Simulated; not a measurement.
Theory: DFT PBE, scalar-relativistic, plane waves, PAW. Settings: cutoff 420 eV, Γ-centred meshes spaced at most about 0.3 Å⁻¹, and about 0.25 Å⁻¹ or finer for metals (2π included), Gaussian smearing. No spin polarisation in the final relaxations.

Temperature and zero-point effects are left out. All come from trial cells, and lower structures may exist.

Task: Order these relaxed structures of HfAl₅N₆ by energy, lowest first, with the energy over the lowest of them.
A.

Space group P4/mmm (No. 123). a = 2.979 Å, b = 2.979 Å, c = 12.509 Å, α = 90.00°, β = 90.00°, γ = 90.00°
```csv
atom,site,symmetry,x,y,z
Hf,1a,4/mmm,0.0000,0.0000,0.0000
Al,2h,4mm,0.5000,0.5000,0.1815
Al,2g,4mm,0.0000,0.0000,0.3414
Al,1d,4/mmm,0.5000,0.5000,0.5000
N,2g,4mm,0.0000,0.0000,0.1830
N,2h,4mm,0.5000,0.5000,0.3410
N,1b,4/mmm,0.0000,0.0000,0.5000
N,1c,4/mmm,0.5000,0.5000,0.0000
```

B.

Space group Cmmm (No. 65). a = 4.237 Å, b = 12.403 Å, c = 4.233 Å, α = 90.00°, β = 90.00°, γ = 90.00°
```json
{"atom": "Hf", "site": "2d", "symmetry": "mmm", "x": "0.0000", "y": "0.0000", "z": "0.5000"}
{"atom": "Al", "site": "4i", "symmetry": "m2m", "x": "0.5000", "y": "0.3295", "z": "0.0000"}
{"atom": "Al", "site": "4j", "symmetry": "m2m", "x": "0.0000", "y": "0.3327", "z": "0.5000"}
{"atom": "Al", "site": "2b", "symmetry": "mmm", "x": "0.5000", "y": "0.0000", "z": "0.0000"}
{"atom": "N", "site": "2c", "symmetry": "mmm", "x": "0.5000", "y": "0.0000", "z": "0.5000"}
{"atom": "N", "site": "2a", "symmetry": "mmm", "x": "0.0000", "y": "0.0000", "z": "0.0000"}
{"atom": "N", "site": "4j", "symmetry": "m2m", "x": "0.0000", "y": "0.1767", "z": "0.5000"}
{"atom": "N", "site": "4i", "symmetry": "m2m", "x": "0.5000", "y": "0.1651", "z": "0.0000"}
```

C.

Space group P-3m1 (No. 164). a = 2.931 Å, b = 2.931 Å, c = 14.589 Å, α = 90.00°, β = 90.00°, γ = 120.00°
```tsv
atom	site	symmetry	x	y	z
Hf	1a	-3m.	0.0000	0.0000	0.0000
Al	2d	3m.	0.3333	0.6667	0.8218
Al	2d	3m.	0.6667	0.3333	0.6607
Al	1b	-3m.	0.0000	0.0000	0.5000
N	2c	3m.	0.0000	0.0000	0.7410
N	2d	3m.	0.3333	0.6667	0.5803
N	2d	3m.	0.3333	0.6667	0.1011
```

Result: C (0 meV/atom), A (68 meV/atom), B (149 meV/atom). Forms: C Hf and Al ordered on rock salt sites, P-3m1; A Hf and Al ordered on rock salt sites, P4/mmm; B Hf and Al ordered on rock salt sites, Cmmm. Counting N atoms around Al and Hf (those within 1.25 times the shortest such distance or 1.15 times the sum of covalent radii, 1.27 where that leaves under three): C has Hf 6, Al 6; A has Hf 6, Al 6; B has Hf 6, Al 6.

These runs have no spin–orbit coupling, which can matter for Hf. Cells relaxed within their symmetry can be saddle points. Some types were kept out of the candidates beforehand, so the set may lack a known form.

Run times: 3 of the runs behind this (PBE cell relaxation; inputs of 12 atoms) took 3.4 to 15 min of wall time each, on one thread of Intel Xeon at 2.5 GHz (Skylake/Cascade Lake). Launch command: `dft run input.yaml --threads 1 --pin off --max-ram 2560MiB --backend cpu --events-out ev --progress --plain --runs-dir out`. The hosts were shared, so the times are rough. The program was a development build.
